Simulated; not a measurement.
YTe: energy above given cell and pressure against volume ratio

Plane-wave density functional theory, PAW datasets, Gaussian smearing 0.05 eV: equation of state, the given cell scaled in volume with shape and atoms relaxed at each volume. The results are calculated, by an electronic-structure code.

The cell before it is scaled or strained (space group Pm-3m, No. 221):
```
CELL_PARAMETERS angstrom
3.78600 0.00000 0.00000
0.00000 3.78600 0.00000
0.00000 0.00000 3.78600
ATOMIC_POSITIONS crystal
Y 0.00000 0.00000 0.00000
Te 0.50000 0.50000 0.50000
```

Settings of every row: paw set soft_2; functional r2SCAN; spin treatment none; moment partition spheres; spin axis none; wave cutoff 500 eV; k mesh 10x10x10; symmetry use detected.

Atom hubbard u: 0 on all atoms.

Limits: no spin-orbit coupling, which can matter with elements this heavy; the cell comes from a prototype or a list of computed structures and needn't be the stable phase.

```
row  volume ratio  V (Å³/atom)  energy above given cell (meV per atom)  pressure (GPa)
  1          0.96       26.048                                    9.78           3.009
  2          0.98       26.591                                    2.35           1.426
  3             1       27.134                                       0          -0.002
  4          1.02       27.676                                    2.24          -1.291
  5          1.04       28.219                                       ?               ?
  6          1.07       29.033                                   25.14          -3.988
```

Question: what energy above given cell and pressure should row 5 give?

Worked fit of energy above given cell. Take u = (V_r/V)^(2/3) − 1 with V_r = 27.134 Å³ an atom, which is twice the finite (Eulerian) strain; such expansions in the strain, on which the Birch-Murnaghan equation of state is built, carry the rest volume and the bulk modulus. The shown rows have u = 0.02761, 0.01357, 0, -0.0131, -0.0441. Least squares give energy above given cell = 0.002 − 1.72 × u + 12886.8 × u² meV per atom; a straight line predicts inner rows, each left out in turn, worse (root mean square 8 against 0.0048 meV per atom). All shown rows lie on it to the printed digit. Its lowest point lies at u = 0.0001, or V = 27.13 Å³ an atom, and the curvature there gives the bulk modulus with shape and atoms relaxed, B = (4/9)(1 + u)² E″(u)/V = 67.7 GPa. The withheld row has u = -0.0258, so the fit gives 0.002 − 1.72 × (-0.0258) + 12886.8 × (-0.0258)² = 8.62 meV per atom.

The calculation gave 8.64 meV per atom. The fit lies 0.02 meV per atom (0.08 % of the column's range) below it; its largest miss of a shown row is 0.00 meV per atom.

Worked fit of pressure. Take u = (V_r/V)^(2/3) − 1 with V_r = 27.134 Å³ an atom, which is twice the finite (Eulerian) strain; such expansions in the strain, on which the Birch-Murnaghan equation of state is built, carry the rest volume and the bulk modulus. The shown rows have u = 0.02761, 0.01357, 0, -0.0131, -0.0441. Least squares give pressure = −0.0023 + 101.849 × u + 260.22 × u² GPa; a straight line predicts inner rows, each left out in turn, worse (root mean square 0.16 against 0.0017 GPa). The rows lie off it by 0.001, -0.002, 0.000, 0.001, 0.000. The pressure vanishes at u = 0.0000, or V = 27.13 Å³ an atom, and there the bulk modulus with shape and atoms relaxed is B = −V dP/dV = (2/3)(1 + u) dP/du = 67.9 GPa. The withheld row has u = -0.0258, so the fit gives −0.0023 + 101.849 × (-0.0258) + 260.22 × (-0.0258)² = -2.457 GPa.

The calculation gave -2.454 GPa. The fit lies 0.003 GPa (0.043 % of the column's range) below it; its largest miss of a shown row is 0.002 GPa.

Time and hardware: 6 of the runs behind this (r2SCAN single point; inputs of 2 atoms) took 3.5 to 16 s of wall time each (median 3.8 s), on 2 threads of Arm Neoverse V2. Launch command: `dft run input.yaml --threads 2 --pin off --max-ram 2662MiB --backend cpu --events-out ev --progress --plain --runs-dir out`. The hosts were shared with other jobs. The program was a development build.
